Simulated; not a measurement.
Level of theory: DFT PBE, scalar-relativistic, plane waves, PAW. All cells share a 420 eV cutoff and Γ-centred k meshes spaced at most about 0.3 Å⁻¹ (about 0.25 or finer for metals, 2π included). No spin polarisation.

Each guess is relaxed in cell and atoms at zero pressure, on a coarse mesh first where it starts far from rest and then on a converged one. The steps can't lower the symmetry of the start, but it can rise. Energies are static (0 K, no zero-point motion).

Two unrelaxed guesses for Be2CdTe3:

A.

```cif
data_structure
_symmetry_space_group_name_H-M 'R-3m:H'
_symmetry_Int_Tables_number 166
_cell_length_a 5.8337
_cell_length_b 5.8337
_cell_length_c 14.0291
_cell_angle_alpha 90.000
_cell_angle_beta 90.000
_cell_angle_gamma 120.000
_cell_volume 413.48
loop_
_atom_site_label
_atom_site_type_symbol
_atom_site_symmetry_multiplicity
_atom_site_Wyckoff_symbol
_atom_site_fract_x
_atom_site_fract_y
_atom_site_fract_z
_atom_site_occupancy
Be1 Be 6 c 0.33333 0.66667 0.04345 1
Cd1 Cd 3 a 0.00000 0.00000 0.00000 1
Te1 Te 9 d 0.33333 0.16667 0.16667 1
```

B.

```cif
data_structure
_symmetry_space_group_name_H-M 'P-6m2'
_symmetry_Int_Tables_number 187
_cell_length_a 4.3212
_cell_length_b 4.3212
_cell_length_c 9.3048
_cell_angle_alpha 90.000
_cell_angle_beta 90.000
_cell_angle_gamma 120.000
_cell_volume 150.47
loop_
_atom_site_label
_atom_site_type_symbol
_atom_site_symmetry_multiplicity
_atom_site_Wyckoff_symbol
_atom_site_fract_x
_atom_site_fract_y
_atom_site_fract_z
_atom_site_occupancy
Be1 Be 2 h 0.33333 0.66667 0.24229 1
Cd1 Cd 1 a 0.00000 0.00000 0.00000 1
Te1 Te 1 b 0.00000 0.00000 0.50000 1
Te2 Te 1 e 0.66667 0.33333 0.00000 1
Te3 Te 1 f 0.66667 0.33333 0.50000 1
```

Problem. Where do they end, and which end is lower?

Solution. A ends lower, by 125 meV/atom. A: R-3m at 23.0 Å³/atom → R-3m at 29.0 Å³/atom; B: P-6m2 at 25.1 Å³/atom → P-6m2 at 24.9 Å³/atom. Counting Te atoms around Be and Cd (those within 1.25 times the shortest such distance or 1.15 times the sum of covalent radii, 1.27 where that leaves under three; a plus sign parts nearer from farther groups; the shortest distance is added where it exceeds 1.18 times the sum of covalent radii), the end of A has Be 3 from 3.0 Å, Cd 6 and the end of B has Be 6+3 from 3.2 Å, Cd 5. The end of B holds Te–Te nets (shortest 2.99 Å); in the end of A the shortest Te–Te distance is 3.57 Å. End of A. Conventional cell: a = 9.164 Å, c = 7.187 Å. Be is surrounded by 1 Be at 2.08 Å, 1 Cd at 2.55 Å and 3 Te at 2.97 Å; around Cd lie 2 Be at 2.55 Å and 6 Te at 2.90 Å; around Te lie 2 Cd at 2.90 Å, 2 Be at 2.97 Å and 4 Te at 3.57 Å. End of B. Conventional cell: a = 5.174 Å, c = 6.442 Å. Be has 1 Be at 2.12 Å, 6 Te at 3.17 Å, 3 Te at 3.69 Å and 3 Cd at 3.69 Å; Cd has 3 Te at 2.99 Å, 2 Te at 3.22 Å and 6 Be at 3.69 Å; Te on its first site has 3 Te at 2.99 Å, 6 Be at 3.17 Å and 2 Cd at 3.22 Å; 2 more sites not described.

Ends held by symmetry can be saddle points. Neither end is the lowest form computed: that has Be and Cd ordered on wurtzite sites, space group Cmc2_1 (No. 36) and lies 0.99 eV/atom below the better end. Even the lowest of the cells shown lies +0.62 eV/atom against the elements. These runs have no spin–orbit coupling, which can matter for Te. Some types were kept out of the candidates beforehand, so the set may lack a known form.
